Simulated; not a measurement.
**Two states of AgRhF₂**

```
Ag F Rh
1.0
     6.27481    0.00000    0.00000
    -1.56870    2.71708    0.00000
     0.00000   -1.81138    5.24319
Ag F Rh
2 4 2
Direct
  0.00000 0.00000 0.00000
  0.50000 0.00000 0.00000
  0.11700 0.46800 0.70200
  0.61700 0.46800 0.70200
  0.38300 0.53200 0.29800
  0.88300 0.53200 0.29800
  0.25000 0.00000 0.50000
  0.75000 0.00000 0.50000
```

The numbers come from plane-wave PAW DFT: LDA, with U_eff = 3.14 eV on Rh d, V = 0.47 eV between Rh d and F p within 2.518 Å (all-electron-ortho-atomic projectors), 420 eV, 7×7×7 Γ-centred k points, tetrahedron occupations. Nothing was relaxed.

State A: Rh7 up, Rh8 up (collinear spin). State B: Rh7 up, Rh8 down (collinear spin).

Question: Which state is lower, and how do they differ?

Answer: State B is lower by 15.2 meV an atom at zero smearing.

```csv
state,free energy (meV/atom),largest moment in a small sphere (μB),net moment (μB/cell),gap on mesh (eV),pressure (GPa),largest force (eV/Å)
A,15.2,1.15,3.04,metal,30.5,0.93
B,0.0,1.11,0.00,metal,30.4,0.80
```

Origin: a known structure type with other elements, at an estimated volume, so it need not be a known compound. Caveats: empty levels are not fully converged; the k mesh is coarse if the cell is a metal; atoms or cell far from equilibrium; forces and stress under tetrahedra may miss the slope of the energy; the state breaks the symmetry of the cell.

Run times: of two timed runs behind this (inputs of 8 atoms), the shorter needed 5.8 min of wall time and the longer 10 min, on one thread (processor not recorded). The program was a development build.
